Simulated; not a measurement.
Single points with r2SCAN, PAW, spin-restricted, at the geometries given.

**Question.** Rank them by pressure, from most stretched to most compressed.
A.
BH (500 eV, 12×12×8 mesh on the cell that ran, as a rule the primitive one, fermi-dirac 0.1 eV)
Space group P-3m1 (No. 164). a = 3.176 Å, b = 3.176 Å, c = 4.478 Å, α = 90.00°, β = 90.00°, γ = 120.00°
| atom | site | symmetry | x | y | z |
| --- | --- | --- | --- | --- | --- |
| B | 2d | 3m. | 0.3333 | 0.6667 | 0.0750 |
| H | 2d | 3m. | 0.3333 | 0.6667 | 0.3380 |
B.
KPtO3 (500 eV, 5×5×5 mesh on the cell that ran, as a rule the primitive one, fermi-dirac 0.04 eV)
```
K O Pt
1.0
     2.91519    2.91228    4.11400
     2.91519   -2.91228    4.11400
     2.95683    2.91228   -4.11400
K O Pt
2 6 2
Cartesian
  2.9755 0.0000 2.0619
  5.8117 2.9123 2.0521
  3.3559 2.9123 -1.9731
  5.4313 0.0000 6.0871
  1.5306 1.4800 -0.3094
  4.3414 1.4800 0.3094
  7.2566 1.4323 4.4234
  4.4458 1.4323 3.8046
  0.0000 0.0000 0.0000
  2.9360 2.9123 0.0000
```
C.
YB3Au (500 eV, 7×7×6 mesh on the cell that ran, as a rule the primitive one, fermi-dirac 0.0718 eV)
```
Y B Au
1.0
     5.36240    0.00000    0.00000
    -2.68120    4.64398    0.00000
     0.00000    0.00000    5.37506
Y B Au
2 6 2
Cartesian
  -0.0003 3.0961 1.3438
  2.6809 1.5478 4.0313
  2.6812 2.5449 1.3438
  -0.8633 3.5944 4.0313
  1.8179 1.0495 1.3438
  0.0000 2.0991 4.0313
  3.5445 1.0495 1.3438
  0.8633 3.5944 4.0313
  0.0000 0.0000 0.0000
  0.0000 0.0000 2.6875
```

**Answer.** B (-14.6 GPa), C (-12.1 GPa), A (-9.5 GPa).

Origins: YB3Au, a known structure type with other elements, at an estimated volume; BH, a known structure type with other elements, at an estimated volume; KPtO3, a known structure type with other elements, at an estimated volume. Caveats for one or more cells: many states at the Fermi level without spin polarisation, so a magnetic state may lie lower; the k mesh is coarse if the cell is a metal.

Cost: 3 timed runs behind this (inputs of 4 to 10 atoms) took 32 s to 1.8 min of wall time each, on one thread (processor not recorded). The program was a development build.
